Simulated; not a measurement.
# Migration: Au started in the widest void in zincblende MgS, 65 atoms, charge +1

Theory: DFT, PBEsol, PAW, plane waves.

Command:

```sh
dft run in.yaml --threads 8 --pin off --max-ram 118750MiB --runs-dir r --events-out ev --progress --plain --backend cuda --devices 0, --max-vram 170GiB
```

The input less its lattice and atoms:

```yaml
crystal:
  symmetry: { detect: false }
kpoints:
  mp_grid: { grid: [1, 1, 1], shift: [0.25, 0.25, 0.25] }
hamiltonian:
  xc: pbesol
total_charge: 1
scf:
  occupations: { method: fermi_dirac, width: 0.01 }
neb:
  images: 5
  f_tol: 0.06
  max_iterations: 90
  relax_end_points: true
```

First end, relaxed:

```xyz
65
Lattice="11.3031 0.0000 0.0000 0.0000 11.3031 0.0000 0.0000 0.0000 11.3031" Properties=species:S:1:pos:R:3 pbc="T T T"
Mg   11.2964   11.2970   11.2976
Mg   11.2735   11.2723    5.6377
Mg   11.2757    5.6368   11.2744
Mg   11.2929    5.6602    5.6605
Mg    5.6350   11.2733   11.2730
Mg    5.6557   11.3002    5.6595
Mg    5.6565    5.6575   11.3018
Mg    5.7918    5.7910    5.7869
Mg    2.8086    2.8091   11.2988
Mg    2.6867    2.6987    5.7680
Mg    2.8314    8.4985   11.2747
Mg    2.8110    8.4773    5.6629
Mg    8.4982    2.8321   11.2700
Mg    8.4791    2.8095    5.6638
Mg    8.4739    8.4752   11.3003
Mg    8.5037    8.5084    5.6397
Mg    2.8073   11.2955    2.8080
Mg    2.8323   11.2731    8.5022
Mg    2.6942    5.7679    2.7068
Mg    2.8104    5.6626    8.4765
Mg    8.5007   11.2703    2.8329
Mg    8.4731   11.3003    8.4759
Mg    8.4793    5.6637    2.8090
Mg    8.5048    5.6381    8.5088
Mg   11.2886    2.8083    2.8074
Mg   11.2742    2.8317    8.5026
Mg   11.2741    8.4993    2.8330
Mg   11.2987    8.4757    8.4769
Mg    5.7803    2.6927    2.6948
Mg    5.6578    2.8113    8.4758
Mg    5.6597    8.4784    2.8120
Mg    5.6365    8.5053    8.5074
S     1.4062    1.4092    1.4097
S     1.3335    1.3331    7.1381
S     1.3367    7.1341    1.3377
S     1.4081    7.0615    7.0617
S     7.1405    1.3292    1.3310
S     7.0594    1.4113    7.0620
S     7.0591    7.0619    1.4113
S     7.1511    7.1514    7.1529
S     4.2340    4.2312    1.4434
S     4.2392    4.2425    7.0311
S     4.2349    9.8864    1.4167
S     4.2360    9.8885    7.0571
S     9.8838    4.2365    1.4129
S     9.8875    4.2361    7.0595
S     9.8881    9.8856    1.4047
S     9.8895    9.8912    7.0721
S     4.2317    1.4370    4.2317
S     4.2343    1.4185    9.8876
S     4.2415    7.0367    4.2430
S     4.2362    7.0538    9.8898
S     9.8857    1.4143    4.2376
S     9.8870    1.4038    9.8871
S     9.8853    7.0585    4.2379
S     9.8907    7.0697    9.8926
S     1.4231    4.2327    4.2341
S     1.4189    4.2363    9.8871
S     1.4173    9.8861    4.2366
S     1.4042    9.8869    9.8888
S     7.0438    4.2413    4.2412
S     7.0512    4.2367    9.8877
S     7.0530    9.8898    4.2381
S     7.0693    9.8901    9.8910
Au    4.2633    4.2403    4.2542
```

The last end differs by the jump below and was relaxed too.

Atom 65 (Au) jumps. The converged band:

| image | path length (Å) | energy (eV) | x of the mover (Å) | y (Å) | z (Å) |
| --- | --- | --- | --- | --- | --- |
| 0 | 0.00 | 0.000 | 4.263 | 4.240 | 4.254 |
| 1 | 0.21 | -0.001 | 4.347 | 4.147 | 4.341 |
| 2 | 0.72 | -0.075 | 4.592 | 3.888 | 4.590 |
| 3 | 1.22 | -0.284 | 4.863 | 3.607 | 4.862 |
| 4 | 1.73 | -0.503 | 5.137 | 3.321 | 5.136 |
| 5 | 2.24 | -0.629 | 5.397 | 3.049 | 5.397 |
| 6 | 2.75 | -0.682 | 5.627 | 2.802 | 5.628 |

Highest image (0):

```xyz
65
Lattice="11.3031 0.0000 0.0000 0.0000 11.3031 0.0000 0.0000 0.0000 11.3031" Properties=species:S:1:pos:R:3 pbc="T T T"
Mg   11.2964   11.2970   11.2976
Mg   11.2735   11.2723    5.6377
Mg   11.2757    5.6368   11.2744
Mg   11.2929    5.6602    5.6605
Mg    5.6350   11.2733   11.2730
Mg    5.6557   11.3002    5.6595
Mg    5.6565    5.6575   11.3018
Mg    5.7918    5.7910    5.7869
Mg    2.8086    2.8091   11.2988
Mg    2.6867    2.6987    5.7680
Mg    2.8314    8.4985   11.2747
Mg    2.8110    8.4773    5.6629
Mg    8.4982    2.8321   11.2700
Mg    8.4791    2.8095    5.6638
Mg    8.4739    8.4752   11.3003
Mg    8.5037    8.5084    5.6397
Mg    2.8073   11.2955    2.8080
Mg    2.8323   11.2731    8.5022
Mg    2.6942    5.7679    2.7068
Mg    2.8104    5.6626    8.4765
Mg    8.5007   11.2703    2.8329
Mg    8.4731   11.3003    8.4759
Mg    8.4793    5.6637    2.8090
Mg    8.5048    5.6381    8.5088
Mg   11.2886    2.8083    2.8074
Mg   11.2742    2.8317    8.5026
Mg   11.2741    8.4993    2.8330
Mg   11.2987    8.4757    8.4769
Mg    5.7803    2.6927    2.6948
Mg    5.6578    2.8113    8.4758
Mg    5.6597    8.4784    2.8120
Mg    5.6365    8.5053    8.5074
S     1.4062    1.4092    1.4097
S     1.3335    1.3331    7.1381
S     1.3367    7.1341    1.3377
S     1.4081    7.0615    7.0617
S     7.1405    1.3292    1.3310
S     7.0594    1.4113    7.0620
S     7.0591    7.0619    1.4113
S     7.1511    7.1514    7.1529
S     4.2340    4.2312    1.4434
S     4.2392    4.2425    7.0311
S     4.2349    9.8864    1.4167
S     4.2360    9.8885    7.0571
S     9.8838    4.2365    1.4129
S     9.8875    4.2361    7.0595
S     9.8881    9.8856    1.4047
S     9.8895    9.8912    7.0721
S     4.2317    1.4370    4.2317
S     4.2343    1.4185    9.8876
S     4.2415    7.0367    4.2430
S     4.2362    7.0538    9.8898
S     9.8857    1.4143    4.2376
S     9.8870    1.4038    9.8871
S     9.8853    7.0585    4.2379
S     9.8907    7.0697    9.8926
S     1.4231    4.2327    4.2341
S     1.4189    4.2363    9.8871
S     1.4173    9.8861    4.2366
S     1.4042    9.8869    9.8888
S     7.0438    4.2413    4.2412
S     7.0512    4.2367    9.8877
S     7.0530    9.8898    4.2381
S     7.0693    9.8901    9.8910
Au    4.2633    4.2403    4.2542
```

Q: What are the barriers forward and back?

A: 0.000 eV forward and 0.682 eV back, at the single k point (¼, ¼, ¼) without its symmetry partners and without charge corrections. The two differ because the ends are different sites or relaxed into different distortions; from the lower end the barrier is the larger one. The one k point singles out an axis, so the ends can be distorted along it and jumps that symmetry makes equal can differ. The highest point is an end, so no saddle was found: the number is the difference between two sites.

Time: 20 s of wall time on one NVIDIA GB200 with 8 processor threads, on a host shared with other runs; peak host memory 2.9 GiB.
